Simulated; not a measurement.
**Settings compared: SrSO2F**

The input file (plane waves):

```yaml
crystal:
  lattice:
    - [6.89198, 0.0, 0.0]
    - [0.0, 5.606044, 0.0]
    - [-1.404243, 0.0, 4.392137]
  atoms:
    - { symbol: O, position: [0.6891, 0.0363, 0.3323] }
    - { symbol: O, position: [0.3109, 0.5363, 0.6677] }
    - { symbol: O, position: [0.3109, 0.9637, 0.6677] }
    - { symbol: O, position: [0.6891, 0.4637, 0.3323] }
    - { symbol: Sr, position: [0.2894, 0.25, 0.1517] }
    - { symbol: Sr, position: [0.7106, 0.75, 0.8483] }
    - { symbol: F, position: [0.8814, 0.25, 0.7818] }
    - { symbol: F, position: [0.1186, 0.75, 0.2182] }
    - { symbol: S, position: [0.8278, 0.25, 0.4245] }
    - { symbol: S, position: [0.1722, 0.75, 0.5755] }
  symmetry: { tolerance: 0.0003 }
kpoints:
  mp_grid: { grid: [3, 3, 4], shift: [0, 0, 0] }
magnetization:
  spin_polarized: false
scf:
  occupations: { method: fermi_dirac }
hamiltonian:
  pseudopotentials: { kind: paw }
  xc: pbe
basis:
  ecutwfc: 420
output:
  forces: true
  stress: true
  eigenvalues: true
  write_density: true
  write_potential: true
  elf: true
  volumetric_format: npy
```

The command:

```bash
dft run input.yaml --threads 1 --pin off --max-ram 2560MiB --backend cpu --events-out ev --progress --plain --runs-dir out
```

Origin of the cell: a known structure type with other elements, at an estimated volume, so it need not be a known compound.

The smearing width isn't typed, so it takes its default of 0.1 eV.

Output of this run (shortened):

```
SCF iter   1: F=—  HF=-12778.649494 eV  Δρ=9.17e-3  dr2=2.39e-1
SCF iter   2: F=—  HF=-12778.617884 eV  Δρ=4.74e-3  dr2=5.85e-2
SCF iter   3: F=—  HF=-12778.612656 eV  Δρ=2.36e-3  dr2=1.90e-2
SCF iter   4: F=—  HF=-12778.608301 eV  Δρ=7.04e-4  dr2=1.28e-3
SCF iter   5: F=—  HF=-12778.608258 eV  Δρ=2.10e-4  dr2=9.22e-5
SCF iter   6: F=—  HF=-12778.608236 eV  Δρ=6.39e-5  dr2=7.31e-6
SCF iter   7: F=—  HF=-12778.608241 eV  Δρ=2.63e-5  dr2=1.04e-6
SCF iter   8: F=—  HF=-12778.608241 eV  Δρ=6.59e-6  dr2=1.16e-7
SCF iter   9: F=-12778.608241 eV  HF=-12778.608241 eV  Δρ=2.33e-6  dr2=1.39e-8
SCF 1 converged in 9 iterations: F = -12778.608241 eV  dr2 = 1.39e-8
SCF converged after 9 iterations
Free energy (F): -12778.608241 eV
Harris-Foulkes:  -12778.608241 eV  (|F-HF|=3.20e-9)
Internal energy: -12778.451498 eV  (E = F + TS)
E sigma→0 (E₀):  -12778.529869 eV
Entropy (-TS):   -0.156743 eV (-15.674 meV/atom)
Fermi energy:    9.575781 eV
--- Per-component energies (eV) ---
  E_band       = -432.187675
  E_kinetic    = 1839.926589
  E_local      = -4839.746270  (includes V_loc(G=0)·N_el)
  E_nonlocal   = 798.184221
  E_hartree    = 1610.879508
  E_xc         = -998.290758
  E_vxc        = -1083.896323  (∫ρ·V_xc dr)
  E_paw        = -7624.651088  (= ΣΔE_a)
  E_vpaw       = -368.430731  (= ΣTr[D̂ρ^β])
  E_aug_tail   = 0.013879  (compensation charges beyond the density's cutoff)
  E_ewald      = -3564.767579
  E_smearing   = -0.156743  (= −TS)
  Σ components = -12778.608241   (vs F -12778.608241, Δ=0.00e0)
--- Forces (eV/Å), atoms counted from 1 ---
  atom   1  O     -1.839768    -1.798672     0.145451
  atom   2  O      1.839768    -1.798672    -0.145451
  atom   3  O      1.839768     1.798672    -0.145451
[… 2 lines left out …]
  atom   6  Sr    -0.152637    -0.000000    -0.049227
  atom   7  F     -1.725922    -0.000000     5.822658
  atom   8  F      1.725922     0.000000    -5.822658
  atom   9  S      4.932811    -0.000000    -6.691465
  atom  10  S     -4.932811     0.000000     6.691465
  max |Σ_I F_I| component: 8.88e-16 eV/Å
--- Stress (GPa, compression-positive) ---
        3.480679       0.000000      -1.485345
        0.000000       4.882166      -0.000000
       -1.485346      -0.000000      16.600211
  P = ⅓ Tr σ = 8.3210 GPa (83.210 kbar)
```

The same input was run again with these changes:

1. `scf.convergence.dr2_threshold` default → 1.0e-06
2. `total_charge` default → -1; `scf.n_extra_bands` default → 16
3. `hamiltonian.xc` pbe → rpbe; `basis.ecutwfc` 420 → "300 eV"
4. `basis.ecutrho_ratio` default → 8

| run | end | SCF iterations | P (GPa) | max force component (eV/Å) | moment (μB) | ΔE(σ→0) (meV/atom) |
| --- | --- | --- | --- | --- | --- | --- |
| base | converged | 9 | 8.32 | 6.691 | – | 0 |
| 1 | converged | 8 | 8.32 | 6.692 | – | 0.00 |
| 2 | converged | 10 | – | 6.752 | – | – |
| 3 | converged | 9 | 11.47 | 7.004 | – | – |
| 4 | converged | 9 | 8.32 | 6.691 | – | 0.00 |

Energies are compared only where functional, datasets, charge and starting cell are the same.

Not properties of the system: run 3 (too coarse or loose: `basis.ecutwfc` = "300 eV").

Caveats of the base run: no spin, though holes on the anions or broken bonds may carry moments; the given cell is far from equilibrium, with atoms too close or a volume far off; the k mesh is coarse if the cell is a metal.

Run 1: the SCF threshold is loose for forces.
Run 2: charged cell with a uniform background, whose pressure depends on convention; no moments, though an odd count or open d shells may carry them.
Run 3: forces of this functional can be a tenth off on datasets made under PBE; the cutoff lies below the datasets' advice.

The base run ran for 13 s on 1 thread of Arm Neoverse V1 (shared host), peak memory 0.42 GiB, from the program's own first density.
